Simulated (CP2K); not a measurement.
NbW in CP2K: the effect of functional

The system is NbW.

```
CELL_PARAMETERS angstrom
3.78916 0.00000 0.00000
1.89458 3.28151 0.00000
1.89458 1.09384 3.09384
ATOMIC_POSITIONS crystal
Nb 0.00000 0.00000 0.00000
W 0.50000 0.50000 0.50000
```

The cell was built by a generator and needn't be a form met in nature.

Alike in all runs:

- Program: CP2K 2026.2
- Task: atomic charges
- Potentials or basis: POTENTIAL_UZH Nb GTH-PBE-q13, W GTH-PBE-q14; TZVP-MOLOPT-PBE-GTH basis
- Density cutoff: 9184 eV
- k mesh: 9 × 9 × 9
- Occupations: fermi-dirac, width 0.05 eV
- Spin: no spin polarisation

Task: One run gave: pressure -5.7 GPa. Which functional did it use?
A. AM05
B. PBEsol
C. RPBE
D. LDA
E. BLYP

Result: A.

| functional | pressure (GPa) |
| --- | --- |
| LDA | -7.6 |
| PBEsol | -5.0 |
| BLYP | 7.5 |
| AM05 | -5.7 |
| RPBE | 2.4 |
| MS2 | -1.3 |

Caveats: the potentials were made for another functional, which shifts forces and pressure; the basis of atomic orbitals isn't converged, which shifts pressures, moduli and gaps.

Runs at the PBE level aren't shown here.

Run times: 6 timed runs behind this (inputs of 2 atoms) took 1.8 to 4.6 min of wall time each (median 2.1 min), on one thread of Intel Xeon 6975P-C (Granite Rapids). Launch command: `OMP_NUM_THREADS=1 cp2k.psmp -i nbw_charges.inp -o nbw_charges.out`. The hosts were shared with other jobs.
